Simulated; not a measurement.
Input and command of a calculation (plane waves; scalar-relativistic PAW potentials unless the input names others):

```yaml
crystal:
  lattice:
    - [8.2104770311, 0.0, 0.0]
    - [-4.1052385155, 7.1104816862, 0.0]
    - [0.0, 0.0, 4.4210887393]
  atoms:
    - { symbol: Ca, position: [0.391851859, 0.3022586322, 0.25] }
    - { symbol: Ca, position: [0.0895932269, 0.391851859, 0.75] }
    - { symbol: Ca, position: [0.6977413678, 0.0895932269, 0.25] }
    - { symbol: Ca, position: [0.608148141, 0.6977413678, 0.75] }
    - { symbol: Ca, position: [0.9104067731, 0.608148141, 0.25] }
    - { symbol: Ca, position: [0.3022586322, 0.9104067731, 0.75] }
    - { symbol: Pd, position: [0.3333333333, 0.6666666667, 0.25] }
    - { symbol: Pd, position: [0.6666666667, 0.3333333333, 0.75] }
basis:
  ecutwfc: 420
kpoints:
  mp_grid: { grid: [6, 6, 8] }
hamiltonian:
  xc: pbe
  hubbard: { sites: [{ species: Pd, l: d, u_eff: 8.0 }], double_counting: fll }
scf:
  occupations: { method: gaussian, width: 0.1 }
output:
  forces: true
  eigenvalues: true
  stress: true
```

```bash
dft run input.yaml --threads 1 --pin off --max-ram 2560MiB --backend cpu --events-out ev --progress --plain --runs-dir out
```

Abridged log:
```
Ca: projections on atomic orbitals take those of the free atom [Ne] 3s2 3p6 4s2, of charge +0.00 (hamiltonian.pseudopotentials.projection_atoms); the dataset's partial waves leave at most 2.9e-7 of an orbital's norm unspanned inside its sphere
Pd: projections on atomic orbitals take those of the free atom [Ar 3d10] 4s2 4p6 4d10, of charge +0.00 (hamiltonian.pseudopotentials.projection_atoms); the dataset's partial waves leave at most 1.0e-5 of an orbital's norm unspanned inside its sphere
Pseudopotentials: kind: paw
Pseudopotential: Ca, paw, valence charge 10, recommended cutoff 420 eV (normal)
Pseudopotential: Pd, paw, valence charge 18, recommended cutoff 420 eV (normal)
Functional definition: PBE
Crystal: 8 atoms, lattice volume = 258.105 Å³
Basis set: ecut = 420 eV, 5061 PW (Γ), exchange–correlation on 120×120×60 points (8 copies of the dense FFT grid, shifted against one another)
Bands: 58, of which v1, the nominal top of the filled ones, is band 48 counted from 1 (47 counted from 0)
Symmetry: 12 space group operations
Space group: P63/m (ITA 176), of the structure as read, at distance tolerance 6.4e-5 Å
k-points: 40 of 288
Initial density: superposition of atomic densities (chi_scale 0.1, normalization cell, long waves of neutral atoms under a Hubbard term (reshape's long-wave potential 0.10 eV rms, cloud 3.15 Å wide))
Initial wavefunctions: pseudopotential atomic-orbital guess
Functional: x = pbe(κ = 0.804, μ = 0.21951497), c = pbe(β = 0.06672455)
SCF iter   1: F=—  HF=-24879.038429 eV  |F-HF|=—  |Δ(HF+E_count)|=         —  Δρ=2.48e-1  dr2=3.20e2  ethr=3.10e-3  ⟨swp⟩=10.3  Hψ=11025  notcnv=0
SCF iter   2: F=—  HF=-24852.323092 eV  |F-HF|=—  |Δ(HF+E_count)|=    2.67e1  Δρ=1.09e-1  dr2=2.90e1  ethr=3.10e-3  ⟨swp⟩=5.8  Hψ=9059  notcnv=0  defer=94
SCF iter   3: F=—  HF=-24847.936446 eV  |F-HF|=—  |Δ(HF+E_count)|=    4.39e0  Δρ=3.52e-2  dr2=3.06e0  ethr=3.10e-3  ⟨swp⟩=3.3  Hψ=5221  notcnv=0  defer=100
SCF iter   4: F=—  HF=-24848.333935 eV  |F-HF|=—  |Δ(HF+E_count)|=   3.97e-1  Δρ=4.80e-3  dr2=6.58e-2  ethr=3.10e-3  ⟨swp⟩=2.1  Hψ=4821  notcnv=0  defer=103
SCF iter   5: F=—  HF=-24848.351579 eV  |F-HF|=—  |Δ(HF+E_count)|=   1.76e-2  Δρ=1.13e-3  dr2=5.71e-3  ethr=6.85e-5  ⟨swp⟩=2.2  Hψ=3951  notcnv=0  defer=103
SCF iter   6: F=—  HF=-24848.351858 eV  |F-HF|=—  |Δ(HF+E_count)|=   2.79e-4  Δρ=2.61e-4  dr2=4.43e-4  ethr=5.95e-6  ⟨swp⟩=2.1  Hψ=2649  notcnv=0  defer=103
SCF iter   7: F=—  HF=-24848.351859 eV  |F-HF|=—  |Δ(HF+E_count)|=   3.43e-7  Δρ=1.76e-4  dr2=1.98e-4  ethr=4.61e-7  ⟨swp⟩=1.6  Hψ=2281  notcnv=0  defer=103
SCF iter   8: F=—  HF=-24848.351836 eV  |F-HF|=—  |Δ(HF+E_count)|=   2.31e-5  Δρ=6.83e-5  dr2=3.06e-5  ethr=2.07e-7  ⟨swp⟩=2.0  Hψ=2828  notcnv=0  defer=103
SCF iter   9: F=—  HF=-24848.352028 eV  |F-HF|=—  |Δ(HF+E_count)|=   1.92e-4  Δρ=2.20e-5  dr2=3.08e-6  ethr=3.19e-8  ⟨swp⟩=2.0  Hψ=2967  notcnv=0  defer=103
SCF iter  10: F=-24848.352027 eV  HF=-24848.352027 eV  |F-HF|=1.51e-8  |Δ(HF+E_count)|=   6.43e-7  Δρ=4.01e-6  dr2=6.79e-8  ethr=1.04e-10  ⟨swp⟩=13.1  Hψ=12443  notcnv=0
SCF 1 converged in 10 iterations: F = -24848.352027 eV  dr2 = 6.79e-8
SCF converged after 10 iterations
Free energy (F): -24848.352027 eV
Harris-Foulkes:  -24848.352027 eV  (|F-HF|=1.51e-8)
Internal energy: -24848.332007 eV  (E = F + TS)
E sigma→0 (E₀):  -24848.342017 eV
Entropy (-TS):   -0.020020 eV (-2.502 meV/atom)
Fermi energy:    7.234034 eV
--- Forces (eV/Å), atoms counted from 1 ---
  atom   1  Ca    -0.02321240    -0.02443243     0.00000000
  atom   2  Ca     0.00955291    -0.03231874     0.00000000
  atom   3  Ca     0.03276530    -0.00788631     0.00000000
  atom   4  Ca     0.02321240     0.02443243     0.00000000
  atom   5  Ca    -0.00955291     0.03231874     0.00000000
  atom   6  Ca    -0.03276530     0.00788631     0.00000000
  atom   7  Pd     0.00000000     0.00000000     0.00000000
  atom   8  Pd     0.00000000     0.00000000     0.00000000
--- Stress (GPa, compression-positive) ---
        0.334253       0.000000       0.000000
        0.000000       0.334253       0.000000
        0.000000       0.000000       0.115153
  P = ⅓ Tr σ = 0.2612 GPa (2.612 kbar)
Occupation matrices written to <dir>
```

Apart from outputs, empty bands and the relaxation, which only the reference makes, the input differs from a reference run on usual settings in hamiltonian.hubbard: not typed → {"sites": [{"species": "Pd", "l": "d", "u_eff": 8.0}], "double_counting": "fll"}. The reference, at the same geometry, ended its own course with pressure 0.01 GPa, largest force 0.001 eV/Å, no gap on the mesh. This run converged in 10 SCF iterations with an energy at zero smearing 206 meV/atom above the reference's (the Hamiltonian itself differs), pressure 0.26 GPa, largest force 0.034 eV/Å, no gap on the mesh.

It took 41 s on 1 thread of Arm Neoverse V2, on a shared host, peak memory 0.93 GiB.